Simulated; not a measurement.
Polymorphs of CsGd3S

The calculation used DFT PBE, scalar-relativistic, plane waves, PAW. Settings: cutoff 420 eV, Γ-centred meshes spaced at most about 0.3 Å⁻¹, and about 0.25 Å⁻¹ or finer for metals (2π included), Gaussian smearing. Spin is collinear.

Formation energies are uncorrected and refer to the elements' standard structures at the same level.

These are static total energies at zero pressure. Larger cells and other orderings weren't all tried, so the list isn't exhaustive. The reference form of S is held partly by dispersion forces, which this level lacks. The 4f shell of Gd is treated without a Hubbard U, which places its levels poorly. Another magnetic order may lie lower.

Invented guesses were relaxed alike, and ends that match in structure, energy and magnetic state were merged. ΔE counts from the first row. Coordination counts Cs or Gd atoms around S (for each partner element, those within 1.25 times its shortest distance or 1.15 times the sum of covalent radii, where it is the nearest in units of that sum or under 1.3; a plus sign parts groups by distance over the sum of covalent radii; the shortest distance is added where it exceeds 1.18 times the sum of covalent radii). The ends were matched against large subsets of the Crystallography Open Database and the Materials Project, so a missing match doesn't prove that a structure is unreported.

| # | reached from | type and space group | atoms | Å³/atom | coordination | ΔE (meV/atom) | gap on mesh (eV) | moments | in databases |
| --- | --- | --- | --- | --- | --- | --- | --- | --- | --- |
| 1 | KNO3 type (R3m) | R3m (No. 160) | 5 | 35.3 | S 6+1+3 | 0 | 0.00 | parallel, 7.1 μB | no match |
| 2 | Mn3ZnC type (Pm-3m) | antiperovskite, Pm-3m (No. 221) | 5 | 35.4 | S 6 | 15 | 0.00 | parallel, 7.1 μB | no match |
| 3 | random cell | antiperovskite, Pm-3m (No. 221) | 5 | 35.5 | S 12 from 4.0 Å | 1503 | 0.00 | parallel, 6.9 μB | no match |

The lowest: Space group R3m (No. 160), trigonal, a = 8.151 Å, c = 9.211 Å. Cs is surrounded by 12 Gd at 3.78–4.10 Å and 1 S at 3.87 Å; Gd is surrounded by 2 S at 2.83–2.87 Å, 2 Gd at 3.65 Å, 4 Cs at 3.78–4.10 Å and 4 Gd at 3.89 Å; around S lie 6 Gd at 2.83–2.87 Å, 1 Cs at 3.87 Å and 3 Cs at 4.77 Å. Its energy over the elements is −0.28 eV/atom. It lies below the elements, which doesn't yet make it stable against other compounds or structures. An observed structure of this formula, if there is one, may be missing.

```cif
data_structure
_symmetry_space_group_name_H-M 'R3m:H'
_symmetry_Int_Tables_number 160
_cell_length_a 8.1510
_cell_length_b 8.1510
_cell_length_c 9.2115
_cell_angle_alpha 90.000
_cell_angle_beta 90.000
_cell_angle_gamma 120.000
_cell_volume 530.01
loop_
_atom_site_label
_atom_site_type_symbol
_atom_site_symmetry_multiplicity
_atom_site_Wyckoff_symbol
_atom_site_fract_x
_atom_site_fract_y
_atom_site_fract_z
_atom_site_occupancy
Cs1 Cs 3 a 0.00000 0.00000 0.41309 1
Gd1 Gd 9 b 0.14922 0.29845 0.78128 1
S1 S 3 a 0.00000 0.00000 0.99303 1
```

The second: Space group Pm-3m (No. 221), cubic, a = 5.617 Å. Around Cs lie 12 Gd at 3.97 Å; around Gd lie 2 S at 2.81 Å, 4 Cs at 3.97 Å and 8 Gd at 3.97 Å; S has 6 Gd at 2.81 Å. Counting Cs or Gd atoms around S, the first has S 6+1+3 and the second has S 6. Cells relaxed within their symmetry can be saddle points. Some candidate types were left out of the draw beforehand, so a known form may be missing.
